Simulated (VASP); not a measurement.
# LaP in VASP: one cell, several levels of theory

Aim: gap, levels, forces and stress of LaP built on the zincblende prototype, under -1.6 % equal strain in all directions at fixed geometry. Runs: PBE, r2SCAN. The results are then set beside those of the unnamed code for the same cell. This is a trial cell built on a prototype, not taken from a measured structure, and it needn't be the compound's ground state.

The runs shown are made with VASP 6.6.1. PAW datasets, plane waves. The calculation is spin-unpolarised, and the structure need not be a phase that has been made.

## (1) Starting point

The cell comes from an earlier relaxation with r2SCAN in another program.

The symmetry is F-43m (No. 216, cubic); a = 6.526 Å in the conventional setting, 34.74 Å³ an atom. La has 4 P at 2.83 Å; P has 4 La at 2.83 Å.

As a file:

Space group F-43m (No. 216). a = 6.526 Å, b = 6.526 Å, c = 6.526 Å, α = 90.00°, β = 90.00°, γ = 90.00°
```tsv
atom	site	symmetry	x	y	z
La	4a	-43m	0.0000	0.0000	0.0000
P	4d	-43m	0.2500	0.2500	0.7500
```

## (2) PBE at this geometry

Input file INCAR:

```
ENCUT = 520.000000
SIGMA = 0.020000
EDIFF = 1.00e-07
GGA = PE
PREC = Accurate
IBRION = -1
ISIF = 2
ISMEAR = -1
NBANDS = 15
NELM = 120
NSW = 0
LASPH = .TRUE.
LCHARG = .FALSE.
LWAVE = .FALSE.
LREAL = .FALSE.
```

Input file KPOINTS:

```
KPOINTS created by Atomic Simulation Environment
0
Gamma
6 6 6
0 0 0
```

Input file KPOINTS_OPT:

```
special points
6
Reciprocal
0.0000000000 0.0000000000 0.0000000000 1
-0.5000000000 -0.5000000000 0.0000000000 1
-0.3750000000 -0.3750000000 0.2500000000 1
-0.3750000000 0.0000000000 0.3750000000 1
0.0000000000 0.0000000000 0.5000000000 1
-0.5000000000 -0.2500000000 0.2500000000 1
```

Input file POSCAR:

```
La P
 1.0000000000000000
     0.0000000000000000    3.2630147997000001    3.2630147997000001
     3.2630147997000001    0.0000000000000000    3.2630147997000001
     3.2630147997000001    3.2630147997000001    0.0000000000000000
 La  P
   1   1
Cartesian
  0.0000000000000000  0.0000000000000000  0.0000000000000000
  1.6315073998499998  1.6315073998499998  1.6315073998499998
```

Potentials: the recommended PBE PAW datasets, 16 valence electrons in the neutral cell.

Started as:

```
$ mpirun -np 1 vasp_std
```

Standard output, without the iteration lines:

```text
POSCAR found type information on POSCAR LaP
 POSCAR found :  2 types and       2 ions
 LDA part: xc-table for (Slater+PW92), standard interpolation
 POSCAR, INCAR and KPOINTS ok, starting setup
 FFT: planning ... GRIDC
 FFT: planning ... GRID_SOFT
 FFT: planning ... GRID
 WAVECAR not read
 entering main loop
 Start KPOINTS_OPT (optional k-point list driver)
k-point batch [1-6\6]
```

OSZICAR:

```text
N       E                     dE             d eps       ncg     rms          rms(c)
DAV:   1     0.139768606327E+03    0.13977E+03   -0.55577E+03   480   0.124E+03
DAV:   2     0.679149493578E+01   -0.13298E+03   -0.12109E+03   568   0.197E+02
DAV:   3    -0.126568500022E+02   -0.19448E+02   -0.18514E+02   709   0.113E+02
DAV:   4    -0.133791414044E+02   -0.72229E+00   -0.71924E+00   859   0.180E+01
DAV:   5    -0.134171736469E+02   -0.38032E-01   -0.38022E-01   752   0.357E+00    0.483E+00
DAV:   6    -0.125478642394E+02    0.86931E+00   -0.28512E+00   811   0.702E+00    0.327E+00
DAV:   7    -0.124937692351E+02    0.54095E-01   -0.31790E-01   827   0.299E+00    0.168E+00
DAV:   8    -0.125056107387E+02   -0.11842E-01   -0.84340E-02   841   0.274E+00    0.368E-01
DAV:   9    -0.125064243479E+02   -0.81361E-03   -0.13122E-02   915   0.996E-01    0.219E-01
DAV:  10    -0.125071879992E+02   -0.76365E-03   -0.17674E-03   832   0.454E-01    0.871E-02
DAV:  11    -0.125073664128E+02   -0.17841E-03   -0.72518E-04   859   0.243E-01    0.387E-02
DAV:  12    -0.125073946431E+02   -0.28230E-04   -0.17535E-04   860   0.108E-01    0.908E-03
DAV:  13    -0.125074009988E+02   -0.63557E-05   -0.15693E-05   631   0.304E-02    0.463E-03
DAV:  14    -0.125074010849E+02   -0.86090E-07   -0.15293E-06   769   0.690E-03    0.109E-03
DAV:  15    -0.125074012957E+02   -0.21087E-06   -0.49800E-07   732   0.381E-03    0.787E-04
DAV:  16    -0.125074012332E+02    0.62522E-07   -0.10239E-07   501   0.241E-03
   1 F= -.12507401E+02 E0= -.12507401E+02  d E =-.440399E-10
       N       E                     dE             ncg
DAV:   1     0.574308232640E+03   -0.23944E+04      180
DAV:   2    -0.226134029591E+03   -0.80044E+03      235
DAV:   3    -0.310797213403E+03   -0.84663E+02      269
DAV:   4    -0.314928212807E+03   -0.41310E+01      307
DAV:   5    -0.315265975515E+03   -0.33776E+00      270
DAV:   6    -0.315277952438E+03   -0.11977E-01      313
DAV:   7    -0.315278809234E+03   -0.85680E-03      269
DAV:   8    -0.315278862129E+03   -0.52895E-04      307
DAV:   9    -0.315278863615E+03   -0.14859E-05      282
DAV:  10    -0.315278863692E+03   -0.76857E-07      258
```

The lines after F= are the extra pass for the points of KPOINTS_OPT, at fixed density; their E is not a total energy.

From OUTCAR:

```text
k-points           NKPTS =     16   k-points in BZ     NKDIM =     16   number of bands    NBANDS=     15

   NELECT =      16.0000    total number of electrons

   dimension x,y,z NGX =    36 NGY =   36 NGZ =   36
   dimension x,y,z NGXF=    72 NGYF=   72 NGZF=   72

  energy-cutoff  :      520.00
  volume of cell :       69.48
      direct lattice vectors                 reciprocal lattice vectors
     0.000000000  3.263014800  3.263014800    -0.153232526  0.153232526  0.153232526
     3.263014800  0.000000000  3.263014800     0.153232526 -0.153232526  0.153232526
     3.263014800  3.263014800  0.000000000     0.153232526  0.153232526 -0.153232526

 k-points in reciprocal lattice and weights: KPOINTS created by Atomic Simulation Env
   0.00000000  0.00000000  0.00000000       0.005
   0.16666667  0.00000000  0.00000000       0.037
   0.33333333  0.00000000  0.00000000       0.037
   0.50000000  0.00000000  0.00000000       0.019
   0.16666667  0.16666667  0.00000000       0.028
   0.33333333  0.16666667  0.00000000       0.111
   0.50000000  0.16666667  0.00000000       0.111
  -0.33333333  0.16666667  0.00000000       0.111
[... 8 more k-points ...]

 E-fermi :   4.5366

 k-point     1 :       0.0000    0.0000    0.0000
  band No.  band energies     occupation
      1     -27.6134      2.00000
      2     -11.2983      2.00000
      3     -11.2983      2.00000
      4     -11.2983      2.00000
      5      -4.3658      2.00000
      6       2.7822      2.00000
      7       2.7822      2.00000
      8       2.7822      2.00000
      9       5.9213      0.00000
     10       7.1033      0.00000
     11       7.1033      0.00000
     12       7.1033      0.00000
     13       7.2154      0.00000
     14       7.2165      0.00000
     15       7.3170      0.00000

 k-point     2 :       0.1667    0.0000    0.0000
  band No.  band energies     occupation
      1     -27.6087      2.00000
      2     -11.3967      2.00000
      3     -11.3094      2.00000
      4     -11.3094      2.00000
      5      -4.1919      2.00000
      6       2.6437      2.00000
      7       2.9026      2.00000
      8       2.9026      2.00000
      9       6.3492      0.00000
     10       6.8626      0.00000
     11       6.8626      0.00000
     12       7.0766      0.00000
     13       7.2308      0.00000
     14       7.2308      0.00000
     15       7.3189      0.00000

 k-point     3 :       0.3333    0.0000    0.0000
  band No.  band energies     occupation
      1     -27.5992      2.00000
      2     -11.5816      2.00000
      3     -11.3314      2.00000
      4     -11.3314      2.00000
      5      -3.8812      2.00000
      6       2.7406      2.00000
      7       3.1145      2.00000
      8       3.1145      2.00000
      9       6.6623      0.00000
     10       6.8096      0.00000
     11       6.8096      0.00000
     12       7.0266      0.00000
     13       7.2427      0.00000
     14       7.2427      0.00000
     15       7.3227      0.00000

 k-point     4 :       0.5000    0.0000    0.0000
  band No.  band energies     occupation
      1     -27.5944      2.00000
      2     -11.6688      2.00000
      3     -11.3424      2.00000
      4     -11.3424      2.00000
      5      -3.7467      2.00000
      6       3.0003      2.00000
      7       3.1990      2.00000
      8       3.1990      2.00000
      9       6.6607      0.00000
     10       6.8917      0.00000
     11       6.9119      0.00000
     12       6.9119      0.00000
     13       7.2511      0.00000
     14       7.2511      0.00000
     15       7.3246      0.00000

 k-point     5 :       0.1667    0.1667    0.0000
  band No.  band energies     occupation
      1     -27.6071      2.00000
      2     -11.4030      2.00000
      3     -11.3261      2.00000
      4     -11.3261      2.00000
      5      -4.1331      2.00000
      6       2.4529      2.00000
      7       3.0360      2.00000
      8       3.0360      2.00000
      9       6.3259      0.00000
     10       6.5425      0.00000
     11       7.0865      0.00000
     12       7.1462      0.00000
     13       7.1462      0.00000
     14       7.3084      0.00000
     15       7.3288      0.00000

 k-point     6 :       0.3333    0.1667    0.0000
  band No.  band energies     occupation
      1     -27.5992      2.00000
      2     -11.5408      2.00000
      3     -11.3550      2.00000
      4     -11.3509      2.00000
      5      -3.8669      2.00000
      6       2.4286      2.00000
      7       3.2543      2.00000
      8       3.2966      2.00000
      9       6.1538      0.00000
     10       6.7899      0.00000
     11       6.9934      0.00000
     12       7.1249      0.00000
     13       7.1970      0.00000
     14       7.2801      0.00000
     15       7.3395      0.00000

 k-point     7 :       0.5000    0.1667    0.0000
  band No.  band energies     occupation
      1     -27.5928      2.00000
      2     -11.6436      2.00000
      3     -11.3915      2.00000
      4     -11.3590      2.00000
      5      -3.6776      2.00000
      6       2.8077      2.00000
      7       3.2947      2.00000
      8       3.4029      2.00000
      9       6.2903      0.00000
     10       6.8265      0.00000
     11       6.9368      0.00000
     12       7.0437      0.00000
     13       7.2217      0.00000
     14       7.2669      0.00000
     15       7.3479      0.00000

 k-point     8 :      -0.3333    0.1667    0.0000
  band No.  band energies     occupation
      1     -27.5944      2.00000
      2     -11.6159      2.00000
      3     -11.3998      2.00000
      4     -11.3425      2.00000
      5      -3.7230      2.00000
      6       2.9098      2.00000
      7       3.1295      2.00000
      8       3.2847      2.00000
      9       6.4933      0.00000
     10       6.6651      0.00000
     11       6.9342      0.00000
     12       7.0501      0.00000
     13       7.2382      0.00000
     14       7.2488      0.00000
     15       7.3540      0.00000

[... the tables of k-points 9 to 16 left out ...]

  Total        0.9495604      0.9495604      0.9495604     -0.0000000      0.0000000     -0.0000000
  in kB       21.8950552     21.8950552     21.8950552     -0.0000000      0.0000000     -0.0000000
  external PRESSURE =      21.8950552 kB  Pullay stress =       0.0000000 kB

 POSITION                                       TOTAL-FORCE (eV/Angst)
 -----------------------------------------------------------------------------------
      0.00000      0.00000      0.00000        -0.000000     -0.000000     -0.000000
      1.63151      1.63151      1.63151         0.000000      0.000000      0.000000
 -----------------------------------------------------------------------------------
    total drift:                                0.000000      0.000000      0.000000

  FREE ENERGIE OF THE ION-ELECTRON SYSTEM (eV)
  ---------------------------------------------------
  free  energy   TOTEN  =       -12.5074012332 eV

  energy  without entropy=      -12.5074012332  energy(sigma->0) =      -12.50740123
```

Hardware: 1 MPI rank of Intel Xeon 6975P-C, shared host.

The levels at the points of KPOINTS_OPT are read from vasprun.xml.

Band energies at the special points (eV, zero at the top of v, the last band that the electrons fill by count):

```
point    v−1      v     c   c+1
    Γ  -1.33  -1.33  1.81  2.99
    X   0.00   0.00  1.61  2.68
    U  -0.37  -0.29  1.49  2.79
    K  -0.37  -0.29  1.49  2.79
    L  -0.91  -0.91  2.55  2.78
    W  -1.01   0.00  1.49  2.61
```

PBE gives an indirect gap of 1.49 eV, from X to U; the least direct gap is 1.49 eV. Pressure: 2.19 GPa; the forces vanish within 0.01 eV/Å.

(Continued in part 2 of 2.)

Wall times with 2 atoms in the input: PBE single point, 14 s; r2SCAN single point, 52 s. They ran on one MPI rank of Intel Xeon 6975P-C. Each time covers all that its run computed. The machines were shared, so the times are rough.
